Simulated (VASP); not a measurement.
# Rh: nudged elastic band

Rh, slab, 28 atoms in the cell. PBEsol, nudged elastic band; PAW potentials Rh_pv (PBE set).

Path: a Rh adatom on Rh(100) takes the place of a surface atom, which moves up to the diagonal hollow site; Moving images: 1.

## Input

INCAR.step1:
```
PREC = Normal ; ENCUT = 250
EDIFF = 1E-6 ; ISMEAR = 1
SIGMA = 0.1 ; LREAL = False
LASPH = True ; NELM = 100
ALGO = Normal ; LWAVE = False
LCHARG = False ; GGA = PS
IBRION = 2 ; NSW = 100
ISIF = 2 ; EDIFFG = -0.02
POTIM = 0.5 ; KPAR = 2
```

INCAR.step3, as INCAR.step1 but for:
```
- IBRION = 2
- NSW = 100
- ISIF = 2
- EDIFFG = -0.02
- POTIM = 0.5
+ IBRION = 1
+ POTIM = 0.3
+ NSW = 200
+ EDIFFG = -0.05
+ SPRING = -5
+ IMAGES = 1
```

KPOINTS:
```
k-points
0
Gamma
  2 2 1
```

00/POSCAR:
```
Rh
1.0
    8.0518956280      0.0000000000      0.0000000000
    0.0000000000      8.0518956280      0.0000000000
    0.0000000000      0.0000000000     18.9657000000
Rh
28
Selective dynamics
Direct
    0.0000000000      0.0000000000      0.3163605878  F F F
    0.3333333333      0.0000000000      0.3163605878  F F F
    0.6666666667      0.0000000000      0.3163605878  F F F
    0.0000000000      0.3333333333      0.3163605878  F F F
    0.3333333333      0.3333333333      0.3163605878  F F F
    0.6666666667      0.3333333333      0.3163605878  F F F
    0.0000000000      0.6666666667      0.3163605878  F F F
    0.3333333333      0.6666666667      0.3163605878  F F F
    0.6666666667      0.6666666667      0.3163605878  F F F
    0.1666666667      0.1666666667      0.4104585830  T T T
    0.5011489639      0.1666666667      0.4105973789  T T T
    0.8321843694      0.1666666667      0.4105973789  T T T
    0.1666666667      0.5011489639      0.4105973789  T T T
    0.4998438783      0.4998438783      0.4108690149  T T T
    0.8334894550      0.4998438783      0.4108690149  T T T
    0.1666666667      0.8321843694      0.4105973789  T T T
    0.4998438783      0.8334894550      0.4108690149  T T T
    0.8334894550      0.8334894550      0.4108690149  T T T
    0.9998390140      0.9998390140      0.5063537274  T T T
    0.3334943193      0.9998390140      0.5063537274  T T T
    0.6666666667      0.9976925241      0.5058633396  T T T
    0.9998390140      0.3334943193      0.5063537274  T T T
    0.3334943193      0.3334943193      0.5063537274  T T T
    0.6666666667      0.3356408092      0.5058633396  T T T
    0.9976925241      0.6666666667      0.5058633396  T T T
    0.3356408092      0.6666666667      0.5058633396  T T T
    0.6666666667      0.6666666667      0.5051620374  T T T
    0.1666666667      0.1666666667      0.5950736081  T T T
```

01/POSCAR:
```
Rh
1.0
    8.0518956280      0.0000000000      0.0000000000
    0.0000000000      8.0518956280      0.0000000000
    0.0000000000      0.0000000000     18.9657000000
Rh
28
Selective dynamics
Direct
    0.0000000000      0.0000000000      0.3163605878  F F F
    0.3333333333      0.0000000000      0.3163605878  F F F
    0.6666666667      0.0000000000      0.3163605878  F F F
    0.0000000000      0.3333333333      0.3163605878  F F F
    0.3333333333      0.3333333333      0.3163605878  F F F
    0.6666666667      0.3333333333      0.3163605878  F F F
    0.0000000000      0.6666666667      0.3163605878  F F F
    0.3333333333      0.6666666667      0.3163605878  F F F
    0.6666666667      0.6666666667      0.3163605878  F F F
    0.1664620872      0.1664620872      0.4100685890  T T T
    0.5003212120      0.1663828331      0.4106090237  T T T
    0.8326977891      0.1655265864      0.4097628323  T T T
    0.1663828331      0.5003212120      0.4106090237  T T T
    0.5001241691      0.5001241691      0.4099453008  T T T
    0.8340102285      0.5010716061      0.4096744445  T T T
    0.1655265864      0.8326977891      0.4097628323  T T T
    0.5010716061      0.8340102285      0.4096744445  T T T
    0.8334011184      0.8334011184      0.4104112687  T T T
    0.9973697891      0.9973697891      0.5049352979  T T T
    0.3363030177      0.9913499308      0.5036609124  T T T
    0.6683261129      0.9980669526      0.5057391663  T T T
    0.9913499308      0.3363030177      0.5036609124  T T T
    0.4319062494      0.4319062494      0.5619375047  T T T
    0.6751715819      0.3307685466      0.5035464861  T T T
    0.9980669526      0.6683261129      0.5057391663  T T T
    0.3307685466      0.6751715819      0.5035464861  T T T
    0.6691648974      0.6691648974      0.5048040841  T T T
    0.2348580927      0.2348580927      0.5617474682  T T T
```

02/POSCAR:
```
Rh
1.0
    8.0518956280      0.0000000000      0.0000000000
    0.0000000000      8.0518956280      0.0000000000
    0.0000000000      0.0000000000     18.9657000000
Rh
28
Selective dynamics
Direct
    0.0000000000      0.0000000000      0.3163605878  F F F
    0.3333333333      0.0000000000      0.3163605878  F F F
    0.6666666667      0.0000000000      0.3163605878  F F F
    0.0000000000      0.3333333333      0.3163605878  F F F
    0.3333333333      0.3333333333      0.3163605878  F F F
    0.6666666667      0.3333333333      0.3163605878  F F F
    0.0000000000      0.6666666667      0.3163605878  F F F
    0.3333333333      0.6666666667      0.3163605878  F F F
    0.6666666667      0.6666666667      0.3163605878  F F F
    0.1666823642      0.1666823642      0.4110673199  T T T
    0.5000000000      0.1655979451      0.4106232002  T T T
    0.8333176358      0.1666823642      0.4110673199  T T T
    0.1655979451      0.5000000000      0.4106232002  T T T
    0.5000000000      0.5000000000      0.4103712347  T T T
    0.8344020549      0.5000000000      0.4106232002  T T T
    0.1666823642      0.8333176358      0.4110673199  T T T
    0.5000000000      0.8344020549      0.4106232002  T T T
    0.8333176358      0.8333176358      0.4110673199  T T T
    1.0000000000      1.0000000000      0.5053447047  T T T
    0.3315840098      1.0000000000      0.5059911320  T T T
    0.6684159902      1.0000000000      0.5059911320  T T T
    1.0000000000      0.3315840098      0.5059911320  T T T
    0.5000000000      0.5000000000      0.5953189604  T T T
    0.6665727306      0.3334272694      0.5062875315  T T T
    1.0000000000      0.6684159902      0.5059911320  T T T
    0.3334272694      0.6665727306      0.5062875315  T T T
    0.6665727306      0.6665727306      0.5062875315  T T T
    0.3334272694      0.3334272694      0.5062875315  T T T
```

POSCAR.step1:
```
Rh
1.0
    8.0518956280      0.0000000000      0.0000000000
    0.0000000000      8.0518956280      0.0000000000
    0.0000000000      0.0000000000     18.9657000000
Rh
28
Selective dynamics
Direct
    0.0000000000      0.0000000000      0.3163605878  F F F
    0.3333333333      0.0000000000      0.3163605878  F F F
    0.6666666667      0.0000000000      0.3163605878  F F F
    0.0000000000      0.3333333333      0.3163605878  F F F
    0.3333333333      0.3333333333      0.3163605878  F F F
    0.6666666667      0.3333333333      0.3163605878  F F F
    0.0000000000      0.6666666667      0.3163605878  F F F
    0.3333333333      0.6666666667      0.3163605878  F F F
    0.6666666667      0.6666666667      0.3163605878  F F F
    0.1666666667      0.1666666667      0.4164280781  T T T
    0.5000000000      0.1666666667      0.4164280781  T T T
    0.8333333333      0.1666666667      0.4164280781  T T T
    0.1666666667      0.5000000000      0.4164280781  T T T
    0.5000000000      0.5000000000      0.4164280781  T T T
    0.8333333333      0.5000000000      0.4164280781  T T T
    0.1666666667      0.8333333333      0.4164280781  T T T
    0.5000000000      0.8333333333      0.4164280781  T T T
    0.8333333333      0.8333333333      0.4164280781  T T T
    0.0000000000      0.0000000000      0.5164955683  T T T
    0.3333333333      0.0000000000      0.5164955683  T T T
    0.6666666667      0.0000000000      0.5164955683  T T T
    0.0000000000      0.3333333333      0.5164955683  T T T
    0.3333333333      0.3333333333      0.5164955683  T T T
    0.6666666667      0.3333333333      0.5164955683  T T T
    0.0000000000      0.6666666667      0.5164955683  T T T
    0.3333333333      0.6666666667      0.5164955683  T T T
    0.6666666667      0.6666666667      0.5164955683  T T T
    0.1666666667      0.1666666667      0.6238352392  T T T
```

POSCAR.step2:
```
Rh
1.0
    8.0518956280      0.0000000000      0.0000000000
    0.0000000000      8.0518956280      0.0000000000
    0.0000000000      0.0000000000     18.9657000000
Rh
28
Selective dynamics
Direct
    0.0000000000      0.0000000000      0.3163605878  F F F
    0.3333333333      0.0000000000      0.3163605878  F F F
    0.6666666667      0.0000000000      0.3163605878  F F F
    0.0000000000      0.3333333333      0.3163605878  F F F
    0.3333333333      0.3333333333      0.3163605878  F F F
    0.6666666667      0.3333333333      0.3163605878  F F F
    0.0000000000      0.6666666667      0.3163605878  F F F
    0.3333333333      0.6666666667      0.3163605878  F F F
    0.6666666667      0.6666666667      0.3163605878  F F F
    0.1666666667      0.1666666667      0.4164280781  T T T
    0.5000000000      0.1666666667      0.4164280781  T T T
    0.8333333333      0.1666666667      0.4164280781  T T T
    0.1666666667      0.5000000000      0.4164280781  T T T
    0.5000000000      0.5000000000      0.4164280781  T T T
    0.8333333333      0.5000000000      0.4164280781  T T T
    0.1666666667      0.8333333333      0.4164280781  T T T
    0.5000000000      0.8333333333      0.4164280781  T T T
    0.8333333333      0.8333333333      0.4164280781  T T T
    0.0000000000      0.0000000000      0.5164955683  T T T
    0.3333333333      0.0000000000      0.5164955683  T T T
    0.6666666667      0.0000000000      0.5164955683  T T T
    0.0000000000      0.3333333333      0.5164955683  T T T
    0.5000000000      0.5000000000      0.6238352392  T T T
    0.6666666667      0.3333333333      0.5164955683  T T T
    0.0000000000      0.6666666667      0.5164955683  T T T
    0.3333333333      0.6666666667      0.5164955683  T T T
    0.6666666667      0.6666666667      0.5164955683  T T T
    0.3333333333      0.3333333333      0.5164955683  T T T
```

Commands (each step's output is kept before the next begins):
```
cat potpaw_PBE.64/Rh_pv/POTCAR > POTCAR
cp INCAR.step1 INCAR
cp POSCAR.step1 POSCAR
mpirun -np 8 vasp_std > vasp.out
cp POSCAR.step2 POSCAR
mpirun -np 8 vasp_std > vasp.out
# 00 and 02 hold the relaxed ends; the images between are interpolated (pair-distance (IDPP))
cp INCAR.step3 INCAR
mpirun -np 8 vasp_std > vasp.out
```

## Result

- Barrier (eV): 1.198
- Barrier of the reverse step (eV): 1.198
- Energy of the second end over the first (eV): 0.000
- Top of the path (share of its length): 0.50
- Length of the path (Å): 3.72
- Steps of the band: 12
- Ionic steps, all stages: 39
- Electronic steps, all stages: 668

Energy along the relaxed band:

| Image | Distance along the path (Å) | Energy above the first end (eV) | Slope along the path (eV/Å) | Largest force across the path (eV/Å) |
|---|---|---|---|---|
| 0 | 0.000 | 0.000 | relaxed end |  |
| 1 | 1.861 | 1.198 | -0.016 | 0.043 |
| 2 | 3.722 | -0.000 | relaxed end |  |

The slab is face-centred cubic Rh(100), in-plane cell 8.05 × 8.05 Å, with 2 × 2 k points.

The two ends have the same energy within 0.01 eV.

Limits: the slab is thin and the surface cell small, so the value carries both errors; a single image in the middle can't show two humps with a dip between them, and says nothing of the springs.

VASP 6.6.1 took 4936 s on 8 cores (Intel Xeon Platinum 8488C (Sapphire Rapids)), a shared host.
